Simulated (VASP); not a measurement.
Crystal: TaN.

```
Ta N
1.0
     0.00000    2.49114    2.49114
     2.49114    0.00000    2.49114
     2.49114    2.49114    0.00000
Ta N
1 1
Direct
  0.00000 0.00000 0.00000
  0.25000 0.25000 0.25000
```

The cell comes from a database or a generator and needn't be the stable form of this composition.

Base run:

```yaml
Program: VASP 6.6.1
Functional: PBEsol
Potentials_or_basis: VASP PAW PBE potentials, release 64 (Ta_pv, N)
Cutoff: 520 eV
k_mesh: 7 × 7 × 7
Occupations: gaussian, width 0.05 eV
Spin: collinear spin, ferromagnetic start
Starting_moments: "[0.5, 0.0] μB"
```

Its results: pressure -30.5 GPa.

**Question.** The run is repeated on the same cell with these changes: further incar settings from ALGO = Normal; EDIFF = 1e-06; NBANDS = 19 to ALGO = Fast; EDIFF = 1e-06; fixed moment from none to 1 μB. What comes out?

**Answer.** Pressure -27.4 GPa; site moments Ta +0.68; N +0.02 μB.

Caveats: the PAW data sets were made with another functional, which shifts forces and pressure a little; the pressure on the cell as given is tens of GPa (some runs); the total moment is fixed, so each spin has its own Fermi level (some runs).

Cost: of two timed runs behind this (PBEsol single point; inputs of 2 atoms), the shorter took 12 s of wall time and the longer 13 s, on one MPI rank of Intel Xeon 6975P-C (Granite Rapids). Launch command: `mpirun -np 1 vasp_std > vasp.out`. The hosts were shared, so the times are rough.
